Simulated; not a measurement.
Relaxing palladium (diamond)

Computed with DFT, BLYP, plane waves (420 eV) with PAW, scalar-relativistic. The PAW files were generated under PBE, with cores re-solved for the functional.

k-point mesh 10×10×10, Fermi-Dirac smearing 0.05 eV, starting moments 0.50, -0.50 μB. Cell and atoms relax.

Starting structure:

```yaml
crystal:
  lattice:
    - [0.0, 2.7082278367, 2.7082278367]
    - [2.7082278367, 0.0, 2.7082278367]
    - [2.7082278367, 2.7082278367, 0.0]
  atoms:
    - { symbol: Pd, position: [0.125, 0.125, 0.125], spin: 0.5 }
    - { symbol: Pd, position: [0.875, 0.875, 0.875], spin: -0.5 }
hamiltonian:
  xc: blyp
  pseudopotentials:
    kind: paw
    paw:
      Pd: "pseudopotentials/Pd.paw"
basis:
  ecutwfc: 420
  fft_grid_basis: typed
kpoints:
  mp_grid: { grid: [10, 10, 10], shift: [0, 0, 0] }
magnetization:
  spin_polarized: true
scf:
  occupations: { method: fermi_dirac, width: 0.05 }
relax:
  max_steps: 60
  f_tol: 0.01
  cell: {}
output:
  write_density: true
  write_potential: true
  elf: true
  volumetric_format: npy
```

Task: What cell does the relaxation end in?

Result: Fd-3m with a = 5.929 Å; 26.06 Å³ per atom against 19.86 at the start (31.2 %).

Task: How much energy does the relaxation gain?

Result: 455.5 meV per atom.

Task: Which magnetic state does it end in?

Result: non-magnetic.

Timing: the BLYP relaxation behind this (2 atoms in its input) took 62 s of wall time on 2 threads (processor not recorded). The program was a development build.
